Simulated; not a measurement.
The elements of this relaxed trial crystal are hidden behind letters.

```
lattice vectors (Å)
   5.2771    0.0000    0.0000
   0.0000    5.2771    0.0000
   0.0000    0.0000    6.8415
fractional positions
X 0.5000 0.5000 0.5000
X 0.0000 0.0000 0.0000
Z 0.0000 0.0000 0.5000
```

Computed with an electronic-structure code, DFT PBE, scalar-relativistic, plane waves, PAW. Plane waves to 420 eV, a 10×10×8 mesh through Γ for the 3-atom cell and 0.10 eV Gaussian smearing; no spin polarisation.

```
Space group                                : P4/mmm (No. 123)
Conventional cell                          : a = 5.277 Å, c = 6.842 Å
Volume per atom                            : 63.51 Å³
Density                                    : 3.01 g/cm³
Energy over the elements                   : −0.85 eV/atom
Gap on the 10×10×8 mesh of the 3-atom cell : 0.06 eV by band count, less than the smearing, so the run treats it as a metal
```

Energies are uncorrected and count from the elements' standard states at the same level.

Question: X is an s-block element of period 6 and Z is a p-block element of period 4. Which elements are they?

Answer: X = Cs, Z = Se, so the formula is Cs2Se. Density times volume gives a mean mass of 3.01 × 63.51/1.6605 = 115.1 u per atom, and this set has 114.9 u. Cs on its first site has 4 Se at 3.73 Å and 12 Cs at 5.06–5.28 Å; Cs on its second site is surrounded by 2 Se at 3.42 Å and 12 Cs at 5.06–5.28 Å; Se is surrounded by 2 Cs at 3.42 Å and 4 Cs at 3.73 Å. Other sets within the hints have nearly the same mass, so mass alone doesn't settle it; this one was computed.

A structure relaxed within its symmetry needn't be a true minimum. Another cell of Cs2Se relaxed alike, in P-3m1, lies 135 meV/atom lower, so this cell isn't the stable form at this level.

Wall time of the runs with 3 atoms in the input, where recorded: PBE single point, 1.2 s; PBE cell relaxation (3 runs), 3.6 to 39 s each. They ran on one thread of AMD EPYC 9R45 (Zen 5). Launch command: `dft run input.yaml --threads 1 --pin off --max-ram 2560MiB --backend cpu --events-out ev --progress --plain --runs-dir out`. The times give a sense of scale, and aren't a controlled comparison. The hosts were shared, so the times are rough. The program was a development build.
